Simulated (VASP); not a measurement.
# Si7Ge (R-3m) in VASP: relaxation of cell and atoms with PBE

Aim: the relaxation of cell and atoms of Si7Ge with PBE.

All numbers are computed with VASP 6.6.1; they aren't measurements. Logs are shortened: lines on timing, memory, paths and dates and some standing lists are left out, and cuts for length are marked.

## 1. The crystal as given

The structure is trigonal, space group R-3m (No. 166). The conventional cell has a = 7.748 Å, b = 7.748 Å, c = 18.979 Å, α = 90.00°, β = 90.00°, γ = 120.00°. Around Si (site symmetry m) lie 3 Si at 2.37 Å and 1 Ge at 2.37 Å. Si (site symmetry 3m) is surrounded by 3 Si at 2.37 Å and 1 Ge at 2.37 Å. Around Si (site symmetry m) lie 4 Si at 2.37 Å. Ge (site symmetry 3m) is surrounded by 4 Si at 2.37 Å.

The cell comes from a database or a generator and needn't be the stable form of this composition.

## 2. Relaxation of cell and atoms, PBE

INCAR

```
ALGO = Normal
EDIFF = 1E-6
EDIFFG = -0.01
ENCUT = 400
GGA = PE
IBRION = 2
ISIF = 3
ISMEAR = 0
LASPH = True
LCHARG = False
LREAL = False
LWAVE = False
NELM = 100
NSW = 40
PREC = Accurate
SIGMA = 0.01
```

KPOINTS

```
k-points
0
Gamma
  6 6 6
```

POSCAR

```
Si7Ge
1.0
    0.0000000000      5.4787000000      5.4787000000
    5.4787000000      0.0000000000      5.4787000000
    5.4787000000      5.4787000000      0.0000000000
Si Ge
14 2
Direct
    0.0000000000      0.0000000000      0.0000000000
    0.0000000000      0.0000000000      0.5000000000
    0.0000000000      0.5000000000      0.0000000000
    0.0000000000      0.5000000000      0.5000000000
    0.1250000000      0.1250000000      0.6250000000
    0.1250000000      0.6250000000      0.1250000000
    0.1250000000      0.6250000000      0.6250000000
    0.5000000000      0.0000000000      0.0000000000
    0.5000000000      0.5000000000      0.0000000000
    0.5000000000      0.5000000000      0.5000000000
    0.6250000000      0.1250000000      0.1250000000
    0.6250000000      0.1250000000      0.6250000000
    0.6250000000      0.6250000000      0.1250000000
    0.6250000000      0.6250000000      0.6250000000
    0.1250000000      0.1250000000      0.1250000000
    0.5000000000      0.0000000000      0.5000000000
```

Potentials or basis: VASP PAW PBE potentials, release 64 (Si, Ge_d).

Command:

```sh
$ cat potpaw_PBE.64/Si/POTCAR potpaw_PBE.64/Ge_d/POTCAR > POTCAR
$ mpirun -np 1 vasp_std > vasp.out
```

OUTCAR:

```text
EDIFF = 1E-6
   EDIFFG = -0.01
   ENCUT = 400
   GGA = PE
   IBRION = 2
   ISIF = 3
   ISMEAR = 0
   LASPH = True
   LREAL = False
   NELM = 100
   NSW = 40
   PREC = Accurate

 ion  position               nearest neighbor table
   1  0.000  0.000  0.000-   5 2.37   6 2.37  11 2.37  15 2.37
   2  0.000  0.000  0.500-   5 2.37   7 2.37  12 2.37  15 2.37
   3  0.000  0.500  0.000-   6 2.37   7 2.37  13 2.37  15 2.37
   4  0.000  0.500  0.500-   5 2.37   6 2.37   7 2.37  14 2.37
   5  0.125  0.125  0.625-   1 2.37   2 2.37   4 2.37  16 2.37
   6  0.125  0.625  0.125-   1 2.37   3 2.37   4 2.37   9 2.37
[... 8 lines left out ...]
  15  0.125  0.125  0.125-   1 2.37   2 2.37   3 2.37   8 2.37
  16  0.500  0.000  0.500-   5 2.37  11 2.37  12 2.37  14 2.37

  LATTYP: Found a face centered cubic cell.
 ALAT       =    10.9574000000

  Lattice vectors:

 A1 = (   0.0000000000,   5.4787000000,   5.4787000000)
 A2 = (   5.4787000000,   0.0000000000,   5.4787000000)
 A3 = (   5.4787000000,   5.4787000000,   0.0000000000)

Analysis of symmetry for initial positions (statically):
=====================================================================
 Subroutine PRICEL returns:
 Original cell was already a primitive cell.

 Routine SETGRP: Setting up the symmetry group for a
 face centered cubic supercell.

 Subroutine GETGRP returns: Found 12 space group operations
 (whereof  2 operations were pure point group operations)
 out of a pool of 48 trial point group operations.

The static configuration has the point symmetry C_1h.
 The point group associated with its full space group is D_3d.

Analysis of symmetry for dynamics (positions and initial velocities):
=====================================================================
 Subroutine PRICEL returns:
 Original cell was already a primitive cell.

 Routine SETGRP: Setting up the symmetry group for a
 face centered cubic supercell.

 Subroutine GETGRP returns: Found 12 space group operations
 (whereof  2 operations were pure point group operations)
 out of a pool of 48 trial point group operations.

The dynamic configuration has the point symmetry C_1h.
 The point group associated with its full space group is D_3d.

 Subroutine INISYM returns: Found 12 space group operations
 (whereof  2 operations are pure point group operations),
 and found     1 'primitive' translations

----------------------------------------------------------------------------------------

                                     Primitive cell

  volume of cell :     328.8990

  direct lattice vectors                    reciprocal lattice vectors
     0.000000000  5.478700000  5.478700000    -0.091262526  0.091262526  0.091262526
     5.478700000  0.000000000  5.478700000     0.091262526 -0.091262526  0.091262526
     5.478700000  5.478700000  0.000000000     0.091262526  0.091262526 -0.091262526

  length of vectors
     7.748051844  7.748051844  7.748051844     0.158071331  0.158071331  0.158071331

  position of ions in fractional coordinates (direct lattice)
     0.000000000  0.000000000  0.000000000
     0.000000000  0.000000000  0.500000000
     0.000000000  0.500000000  0.000000000
     0.000000000  0.500000000  0.500000000
     0.125000000  0.125000000  0.625000000
     0.125000000  0.625000000  0.125000000
[... 8 lines left out ...]
     0.125000000  0.125000000  0.125000000
     0.500000000  0.000000000  0.500000000

  ion indices of the primitive-cell ions
   primitive index   ion index
                 1           1
                 2           2
                 3           3
                 4           4
                 5           5
                 6           6
[... 8 lines left out ...]
                15          15
                16          16

----------------------------------------------------------------------------------------

 KPOINTS: k-points

Automatic generation of k-mesh.
 Grid dimensions read from file:
 generate k-points for:    6    6    6

 Generating k-lattice:

  Cartesian coordinates                     Fractional coordinates (reciprocal lattice)
    -0.015210421  0.015210421  0.015210421     0.166666667  0.000000000  0.000000000
     0.015210421 -0.015210421  0.015210421     0.000000000  0.166666667  0.000000000
     0.015210421  0.015210421 -0.015210421     0.000000000  0.000000000  0.166666667

  Length of vectors
     0.026345222  0.026345222  0.026345222

  Shift w.r.t. Gamma in fractional coordinates (k-lattice)
     0.000000000  0.000000000  0.000000000

 Subroutine IBZKPT returns following result:
 ===========================================

 Found     32 irreducible k-points:

 Following reciprocal coordinates:
            Coordinates               Weight
  0.000000  0.000000  0.000000      1.000000
  0.166667  0.000000  0.000000      6.000000
  0.000000  0.166667  0.000000      2.000000
  0.333333  0.000000  0.000000      6.000000
  0.000000  0.333333  0.000000      2.000000
  0.500000  0.000000  0.000000      3.000000
[... 16 lines left out ...]
  0.333333  0.000000  0.500000     12.000000
 -0.333333  0.333333  0.000000      6.000000
 [... further k-points ...]
   k-points           NKPTS =     32   k-points in BZ     NKDIM =     32   number of bands    NBANDS=     51
   number of dos      NEDOS =    301   number of ions     NIONS =     16
   total plane-waves  NPLWV = 157464
   dimension x,y,z NGX =    54 NGY =   54 NGZ =   54
   dimension x,y,z NGXF=   108 NGYF=  108 NGZF=  108
   ions per type =              14   2
   NGX,Y,Z   is equivalent  to a cutoff of  11.59, 11.59, 11.59 a.u.
   NGXF,Y,Z  is equivalent  to a cutoff of  23.17, 23.17, 23.17 a.u.
 SYSTEM =  unknown system
   PREC   = accura    normal or accurate (medium, high low for compatibility)
   ISTART =      0    job   : 0-new  1-cont  2-samecut
   ICHARG =      2    charge: 1-file 2-atom 10-const
   ISPIN  =      1    spin polarized calculation?
   LNONCOLLINEAR =      F non collinear calculations
   LSORBIT =      F    spin-orbit coupling
   LASPH  =      T    aspherical Exc in radial PAW
   ENCUT  =  400.0 eV  29.40 Ry    5.42 a.u.  12.64 12.64 12.64*2*pi/ulx,y,z
   NELM   =    100;   NELMIN=  2; NELMDL= -5     # of ELM steps
   EDIFF  = 0.1E-05   stopping-criterion for ELM
   LREAL  =      F    real-space projection
   EDIFFG = -.1E-01   stopping-criterion for IOM
   NSW    =     40    number of steps for IOM
   IBRION =      2    ionic relax: 0-MD 1-quasi-New 2-CG
   NFREE  =      1    steps in history (QN), initial steepest desc. (CG)
   ISIF   =      3    stress and relaxation
   ISYM   =      2    0-nonsym 1-usesym 2-fastsym
   POTIM  = 0.5000    time-step for ionic-motion
   TEBEG  =    0.0;   TEEND  =   0.0 temperature during run
   PSTRESS=    0.0 pullay stress
   NELECT =      84.0000    total number of electrons
   NUPDOWN=      -1.0000    fix difference up-down
   EMIN   =  10.00;   EMAX   =-10.00  energy-range for DOS
   EFERMI =   0.00;   METHOD = LEGACY
   ISMEAR =     0;   SIGMA  =   0.01  broadening in eV -4-tet -1-fermi 0-gaus
   EFERMI_NEDOS =   21; number of points for ismear=-14 and -15
   IALGO  =     38    algorithm
   IMIX   =      4    mixing-type and parameters
     AMIX     =   0.40;   BMIX     =  1.00
     AMIX_MAG =   1.60;   BMIX_MAG =  1.00
  volume/ion in A,a.u.               =      20.56       138.72
  Fermi-wavevector in a.u.,A,eV,Ry     =   1.038677  1.962814 14.678637  1.078849
  Thomas-Fermi vector in A             =   2.173172
   LORBIT       =      0    0 simple, 1 ext, 2 COOP (PROOUT), +10 PAW based schemes
   GGA     = PE    functional components
   LHFCALC =     F    Hartree Fock is set to
   AEXX    =    0.0000 exact exchange contribution
   IVDW    =     0    specifies the selected vdW correction
   LEPSILON=     F    determine dielectric tensor
   LRPA    =     F    only Hartree local field effects (RPA)
 conjugate gradient relaxation of ions
 non-spin polarized calculation
 Gauss-broadening in eV      SIGMA  =   0.01
  energy-cutoff  :      400.00
  volume of cell :      328.90
 maximum number of plane-waves:      6002
 NGX is ok and might be reduce to    54
   NGX = 25   NGY = 25   NGZ = 25

--------------------------------------- Ionic step        1  -------------------------------------------

 number of electron      83.9999992 magnetization

 Free energy of the ion-electron system (eV)
  ---------------------------------------------------
  ext. energy  EPLUGINS =         0.00000000
  ---------------------------------------------------
  free energy    TOTEN  =       -84.80092114 eV

  energy without entropy =      -84.80092114  energy(sigma->0) =      -84.80092114

------------------------ aborting loop because EDIFF is reached ----------------------------------------

  FORCE on cell =-STRESS in cart. coord.  units (eV):
  Direction    XX          YY          ZZ          XY          YZ          ZX
  --------------------------------------------------------------------------------------
  -------------------------------------------------------------------------------------
  Total        1.9421451      1.9421451      1.9421451      0.0002845      0.0002845     -0.0002845
  in kB        9.4608402      9.4608402      9.4608402      0.0013860      0.0013860     -0.0013860
  external PRESSURE =       9.4608402 kB  Pullay stress =       0.0000000 kB

 VOLUME and BASIS-vectors are now :
 -----------------------------------------------------------------------------
  energy-cutoff  :      400.00
  volume of cell :      328.90
      direct lattice vectors                 reciprocal lattice vectors
     0.000000000  5.478700000  5.478700000    -0.091262526  0.091262526  0.091262526
     5.478700000  0.000000000  5.478700000     0.091262526 -0.091262526  0.091262526
     5.478700000  5.478700000  0.000000000     0.091262526  0.091262526 -0.091262526
[... 158 lines left out ...]
      4.12152      1.37267      4.12152        -0.005210      0.006185     -0.005210
[... 8 lines left out ...]
      1.37430      1.37368      1.37430         0.003977     -0.003977      0.003977
      8.24351      5.49640      8.24351        -0.003977      0.003977     -0.003977
 -----------------------------------------------------------------------------------
    total drift:                               -0.000000      0.000001     -0.000001

  FREE ENERGIE OF THE ION-ELECTRON SYSTEM (eV)
  ---------------------------------------------------
  free  energy   TOTEN  =       -84.8655034171 eV

  energy  without entropy=      -84.8655034171  energy(sigma->0) =      -84.86550342

--------------------------------------- Ionic step        5  -------------------------------------------

 number of electron      84.0000000 magnetization

 Free energy of the ion-electron system (eV)
  ---------------------------------------------------
  ext. energy  EPLUGINS =         0.00000000
  ---------------------------------------------------
  free energy    TOTEN  =       -84.86571772 eV

  energy without entropy =      -84.86571772  energy(sigma->0) =      -84.86571772

 E-fermi :   5.5872     XC(G=0):  -9.4000

 val. band max:        5.4997225012   @ k =   0.0000   0.0000   0.0000
 cond. band min:       6.0256939079   @ k =   0.0000   0.0000   0.0000
 fundamental gap:      0.5259714066
 Fermi energy:         5.5872499209

 k-point     1 :       0.0000    0.0000    0.0000
  band No.  band energies     occupation
      1     -18.6272      2.00000
      2     -18.6269      2.00000
      3     -18.6269      2.00000
      4     -18.6265      2.00000
      5     -18.6265      2.00000
      6     -18.6265      2.00000
[... 1285 lines left out ...]
     50       8.8647      0.00000
     51       8.9222      0.00000

 [... further k-points ...]

------------------------ aborting loop because EDIFF is reached ----------------------------------------

  FORCE on cell =-STRESS in cart. coord.  units (eV):
  Direction    XX          YY          ZZ          XY          YZ          ZX
  --------------------------------------------------------------------------------------
  -------------------------------------------------------------------------------------
  Total        0.0116552      0.0116552      0.0116552      0.0017311      0.0017311     -0.0017311
  in kB        0.0561815      0.0561815      0.0561815      0.0083446      0.0083446     -0.0083446
  external PRESSURE =       0.0561815 kB  Pullay stress =       0.0000000 kB

 VOLUME and BASIS-vectors are now :
 -----------------------------------------------------------------------------
  energy-cutoff  :      400.00
  volume of cell :      332.38
      direct lattice vectors                 reciprocal lattice vectors
     0.000000000  5.498024728  5.498024728    -0.090942563  0.090942563  0.090940941
     5.497926657  0.000098071  5.497926657     0.090944185 -0.090944185  0.090944185
     5.498024728  5.498024728  0.000000000     0.090940941  0.090942563 -0.090942563
[... 4 lines left out ...]
      8.26444      8.26371     10.97938        -0.008750      0.002968     -0.002968
      8.26360     10.97949      8.26360         0.003118     -0.003118      0.003118
      5.49830      8.24676      8.24564         0.005622     -0.005622      0.004499
      4.14008      4.10696      1.35699         0.002968     -0.002968      0.008750
      4.12313      1.37322      4.12313        -0.005622      0.004499     -0.005622
[... 8 lines left out ...]
      1.37477      1.37425      1.37477         0.005694     -0.005694      0.005694
      8.24667      5.49840      8.24667        -0.005694      0.005694     -0.005694
 -----------------------------------------------------------------------------------
    total drift:                                0.000001      0.000000      0.000000

  FREE ENERGIE OF THE ION-ELECTRON SYSTEM (eV)
  ---------------------------------------------------
  free  energy   TOTEN  =       -84.8657177237 eV

  energy  without entropy=      -84.8657177237  energy(sigma->0) =      -84.86571772

 reached required accuracy - stopping structural energy minimisation
```

Run time: 18 min. Hardware: 1 thread of Intel Xeon Platinum 8488C (Sapphire Rapids), shared host; peak memory 0.59 GiB.

Results:

```yaml
Free_energy: -84.8657 eV
Relaxed_volume: 20.77 Å³/atom
Relaxed_cell: a = 7.775 Å, b = 7.775 Å, c = 7.775 Å, α = 60.00°, β = 60.00°, γ = 60.00°
Space_group_after_relaxing_to_0.05_Å: R-3m (No. 166)
Energy_gained_by_relaxing: 4.0 meV/atom
Ionic_steps: 5
Pressure_after_relaxing: 0.0 GPa
Largest_force_after_relaxing: 0.010 eV/Å
Band_gap_on_the_k_mesh: 0.53 eV, direct
```

Forces in eV/Å, atoms in the order of the input:
```
Si  -0.003  0.009 -0.003
Si  -0.009  0.003 -0.003
Si   0.003 -0.003  0.003
Si   0.006 -0.006  0.004
Si   0.003 -0.003  0.009
Si  -0.006  0.004 -0.006
Si  -0.004  0.006 -0.006
Si  -0.003  0.003 -0.009
Si   0.004 -0.006  0.006
Si   0.006 -0.004  0.006
Si   0.009 -0.003  0.003
Si   0.003 -0.009  0.003
Si  -0.006  0.006 -0.004
Si  -0.003  0.003 -0.003
Ge   0.006 -0.006  0.006
Ge  -0.006  0.006 -0.006
```

Step by step:
```tsv
step	energy change (eV)	largest force (eV/Å)	pressure (GPa)	volume (Å³)
1	0.0000	0.4808	0.95	328.90
2	-0.0582	0.0999	-0.56	334.71
3	-0.0583	0.1086	-0.52	334.56
4	-0.0646	0.0228	0.11	332.01
5	-0.0648	0.0099	0.01	332.38
```

Final structure:
```xyz
16
Lattice="0.0000 5.4980 5.4980 5.4979 0.0001 5.4979 5.4980 5.4980 0.0000" Properties=species:S:1:pos:R:3 pbc="T T T"
Si   10.9794   10.9786   10.9794
Si    8.2644    8.2637   10.9794
Si    8.2636   10.9795    8.2636
Si    5.4983    8.2468    8.2456
Si    4.1401    4.1070    1.3570
Si    4.1231    1.3732    4.1231
Si    6.8738    4.1239    4.1231
Si   10.9794    8.2637    8.2644
Si    8.2456    8.2468    5.4983
Si    5.4983    5.4994    5.4983
Si    1.3570    4.1070    4.1401
Si    4.1401    6.8900    4.1401
Si    4.1231    4.1239    6.8738
Si    6.8559    6.8892    6.8559
Ge    1.3748    1.3742    1.3748
Ge    8.2467    5.4984    8.2467
```
